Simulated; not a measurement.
# Structure relaxation of MgO3

Computed with DFT PBE, scalar-relativistic, plane waves, PAW. Cutoff 420 eV, Γ-centred k mesh, Gaussian smearing, collinear spin, first started from parallel moments.

The start puts MgO3 on the ReO3 structure type (Pm-3m, No. 221), with Mg in place of Re, at a guessed volume.

```yaml
crystal:
  lattice:
    - [3.73636, 0.00000, 0.00000]
    - [0.00000, 3.73636, 0.00000]
    - [0.00000, 0.00000, 3.73636]
  atoms:
    - { symbol: Mg, position: [0.00000, 0.00000, 0.00000] }
    - { symbol: O, position: [0.50000, 0.00000, 0.00000] }
    - { symbol: O, position: [0.00000, 0.50000, 0.00000] }
    - { symbol: O, position: [0.00000, 0.00000, 0.50000] }
```

Steps on the 6×6×6 mesh (4 atoms). 8 of 8 steps are shown, and the free energy counts from the last. Trial steps that were taken back and renewals of the plane-wave basis can be among the rows.

```
step  ΔF (meV/atom) V (Å³/atom) P (GPa)
   1          196.6        13.04    21.41
   2           93.1        14.11    11.54
   3           40.4        15.60     1.59
   4           40.0        15.87     0.12
   5            7.3        15.87     2.90
   6            3.3        16.41     0.88
   7            4.0        16.68     0.00
   8            0.0        16.68     0.08
```

A final relaxation ran on a 12×12×12 mesh. The relaxed crystal, Pm-3m (No. 221):

Space group Pm-3m (No. 221). a = 4.056 Å, b = 4.056 Å, c = 4.056 Å, α = 90.00°, β = 90.00°, γ = 90.00°
```
atom site symmetry x y z
  Mg    1a m-3m  0.0000  0.0000  0.0000
   O    3d    4/mm.m  0.5000  0.0000  0.0000
```

```
Volume per atom          : 16.69 Å³
Density                  : 1.80 g/cm³
Energy over the elements : -0.11 eV/atom
Gap on the 12×12×12 mesh : 0 eV (a metal)
Net moment per atom      : 1.00 μB
Largest site moment      : 1.18 μB
```

The zero of energy is the elements' standard structures at the same level (O₂ as a molecule); no fitted shifts are applied.

The final run used a 12×12×12 mesh on its 4-atom cell and 0.10 eV smearing. For metals, differences of a few meV/atom aren't resolved.

Symmetry constrained the relaxation, so the result can be a saddle point.

Cost: 4 timed runs behind this (inputs of 2 to 4 atoms) needed 5.3 to 39 s of wall time each, on one thread of Intel Xeon 6975P-C (Granite Rapids), where recorded. Some hosts were shared, and the program was a development build.
